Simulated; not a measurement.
Computed with DFT PBE, scalar-relativistic, plane waves, PAW. Settings: cutoff 420 eV, Γ-centred meshes spaced at most about 0.3 Å⁻¹, and about 0.25 Å⁻¹ or finer for metals (2π included), Gaussian smearing. No spin polarisation.

Each guess is relaxed in cell and atoms at zero pressure, on a coarse mesh first where it starts far from rest and then on a converged one. The steps can't lower the symmetry of the start, but it can rise. Energies are static (0 K, no zero-point motion).

Two unrelaxed guesses for TaH:

Guess 1.

```
CELL_PARAMETERS angstrom
2.64294 0.00000 0.00000
-1.32147 2.28886 0.00000
0.00000 0.00000 4.14141
ATOMIC_POSITIONS crystal
Ta 0.00000 0.00000 0.50000
H 0.00000 0.00000 0.00000
```

Guess 2.

```
CELL_PARAMETERS angstrom
5.39120 0.00000 0.00000
0.00000 5.39120 0.00000
0.00000 0.00000 4.13247
ATOMIC_POSITIONS crystal
Ta 0.35781 0.85781 0.50000
Ta 0.64219 0.14219 0.50000
Ta 0.14219 0.35781 0.50000
Ta 0.85781 0.64219 0.50000
H 0.69748 0.19748 0.00000
H 0.30252 0.80252 0.00000
H 0.80252 0.69748 0.00000
H 0.19748 0.30252 0.00000
```

Question: Which guess leads to the lower structure, and by how much?

Answer: Guess 2 ends lower, by 230 meV/atom. Guess 1: P6/mmm at 12.5 Å³/atom → P6/mmm at 13.1 Å³/atom; Guess 2: P4/mbm at 15.0 Å³/atom → P4/mbm at 11.3 Å³/atom. Counting H atoms around Ta (those within 1.25 times the shortest such distance or 1.15 times the sum of covalent radii, 1.27 where that leaves under three; a plus sign parts nearer from farther groups), the end of guess 1 has Ta 2 and the end of guess 2 has Ta 2+4. End of guess 1. Conventional cell: a = 2.879 Å, c = 3.655 Å. Ta has 2 H at 1.83 Å and 6 Ta at 2.88 Å; around H lie 2 Ta at 1.83 Å. End of guess 2. Conventional cell: a = 5.628 Å, c = 2.849 Å. Ta is surrounded by 2 H at 1.98 Å, 4 H at 2.39 Å and 6 Ta at 2.85 Å; H is surrounded by 1 H at 1.86 Å and 2 Ta at 1.98 Å.

Ends held by symmetry can be saddle points. Neither end is the lowest form computed: that has space group Cccm (No. 66) and lies 0.64 eV/atom below the better end. Even the lowest of the cells shown lies +0.48 eV/atom against the elements. These runs have no spin–orbit coupling, which can matter for Ta. With hydrogen, zero-point motion can shift such differences by 10 meV/atom or more. Some candidate types were left out of the draw beforehand, so a known form may be missing.
